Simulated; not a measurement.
Ga2AsP, ordered on the zincblende lattice (R3m) with 4 atoms a cell, relaxed with r2SCAN in a plane-wave code. The symmetry is R3m (No. 160, trigonal); conventional cell a = 3.930 Å, c = 19.260 Å, 21.47 Å³ an atom. P has 4 Ga at 2.36–2.39 Å; As has 4 Ga at 2.42–2.45 Å; Ga has 3 P at 2.39 Å and 1 As at 2.45 Å; Ga has 1 P at 2.36 Å and 3 As at 2.42 Å.

The axes x, y and z are those of this cell:
```
CELL_PARAMETERS angstrom
1.96493 1.13445 6.41996
-1.96493 1.13445 6.41996
0.00000 -2.26890 6.41996
ATOMIC_POSITIONS crystal
P 0.99995 0.99995 0.99995
As 0.50012 0.50012 0.50012
Ga 0.62739 0.62739 0.62739
Ga 0.12254 0.12254 0.12254
```

Unstrained: The PBE gap is direct at Γ: 0.996 eV. With r2SCAN the gap is 1.464 eV and direct, at Γ. Meshes: PBE 8×8×8, r2SCAN 8×8×8. Strains are changes of length per length. After each strain the atoms were relaxed again with r2SCAN within the symmetry that the strain leaves, so tilts or polar shifts that break it weren't tested; points keep the names that they have in the unstrained zone. Note: simulated data, non-magnetic, for a generated structure that need not be the stable one.

(1) Apply biaxial -5.82 % in x and y, z held. How far does the gap move, against the unstrained cell?

Results:

(1) PBE: the gap goes from 0.996 to 0.656 eV (-0.340 eV); it turns from direct (Γ) to indirect (Γ → F); with r2SCAN the top three valence levels at Γ, grouped 2+1 from the top over 108 meV, become 2+1 over 868 meV. r2SCAN: the gap goes from 1.464 to 0.915 eV (-0.549 eV); it turns from direct (Γ) to indirect (Γ → F). The r2SCAN energy rises by 106.6 meV an atom.

The runs are scalar-relativistic, without spin-orbit coupling.

The splittings at Γ are without spin-orbit coupling, which regroups them where it is of like size or larger.

Wall-clock times with 4 atoms in the input: PBE single point, 4.9 s on 4 threads; PBE band structure, 16 s on 2 threads; r2SCAN single point (2 runs), 10 to 29 s each on 2 to 4 threads; PBE relaxation, 73 s on 2 threads; r2SCAN relaxation, 85 s on 2 threads. They ran on Arm Neoverse V1 (where recorded). Launch command of the longest: `dft run input.yaml --threads 2 --pin off --max-ram 2211MiB --backend cpu --events-out ev --progress --plain --runs-dir out`. This isn't a like-for-like benchmark. Some hosts were shared with other jobs. The program was a development build.
